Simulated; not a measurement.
An ordered 4-atom cell of AlGaN2 on the zincblende lattice (R3m), relaxed with r2SCAN: 4 runs, each a calculation of independent-particle optics. Space group R3m (No. 160), trigonal; a = 3.135 Å, c = 15.360 Å in the conventional setting, 10.90 Å³ an atom. Around Al lie 4 N at 1.88–1.91 Å; around Ga lie 4 N at 1.93–1.96 Å; around N lie 3 Al at 1.91 Å and 1 Ga at 1.96 Å; around N lie 1 Al at 1.88 Å and 3 Ga at 1.93 Å. The structure was generated, not taken from experiment, and needn't be the ground state; spin polarisation is off.

```
CELL_PARAMETERS angstrom
1.56772 0.90513 5.12016
-1.56772 0.90513 5.12016
0.00000 -1.81025 5.12016
ATOMIC_POSITIONS crystal
Al 0.00026 0.00026 0.00026
Ga 0.49980 0.49980 0.49980
N 0.37234 0.37234 0.37234
N 0.87760 0.87760 0.87760
```

On meshes this coarse, single peaks can be features of the mesh. No local fields, no excitons; the zone sum runs over the cells of the mesh, and ε∞ includes the bands left out of the spectrum. Up to four peaks are listed, those above 15 % of the tallest and inside the complete range; the four can differ from row to row.

| functional | k mesh | broadening (eV) | scissors (eV) | range (eV) | direct gap on the mesh before scissors (eV) | ε∞ xx | ε∞ yy | ε∞ zz | complete up to (eV) | tallest peaks of mean ε₂ (eV) |
| --- | --- | --- | --- | --- | --- | --- | --- | --- | --- | --- |
| r2SCAN | 8×8×8 | 0.1 | 0.00 | 0–15 | 3.21 | 4.77 | 4.77 | 4.82 | 15.0 | 7.45 8.15 10.95 12.55 |
| LDA | 8×8×8 | 0.1 | 0.00 | 0–15 | 2.74 | 5.37 | 5.37 | 5.42 | 15.0 | 6.80 7.40 10.00 11.60 |
| PBE | 8×8×8 | 0.1 | 1.30 (to HSE06) | 0–15 | 2.71 | 4.69 | 4.69 | 4.73 | 15.0 | 8.15 8.75 11.45 13.05 |

Q: Estimate from these rows what the further settings give.

| functional | k mesh | broadening (eV) | scissors (eV) | range (eV) |
| --- | --- | --- | --- | --- |
| PBE | 8×8×8 | 0.1 | 0.00 | 0–15 |

A:

| functional | k mesh | broadening (eV) | scissors (eV) | range (eV) | direct gap on the mesh before scissors (eV) | ε∞ xx | ε∞ yy | ε∞ zz | complete up to (eV) | tallest peaks of mean ε₂ (eV) |
| --- | --- | --- | --- | --- | --- | --- | --- | --- | --- | --- |
| PBE | 8×8×8 | 0.1 | 0.00 | 0–15 | 2.71 | 5.29 | 5.29 | 5.34 | 15.0 | 6.85 7.45 10.15 11.75 |

Cost: 4 timed runs behind this (inputs of 4 atoms) took 24 to 28 s of wall time each, on 4 threads of Intel Xeon 6975P-C (Granite Rapids). Launch command: `dft run input.yaml --threads 4 --pin off --max-ram 3686MiB --backend cpu --events-out ev --progress --plain --runs-dir out`. The hosts were shared with other jobs. The program was a development build.
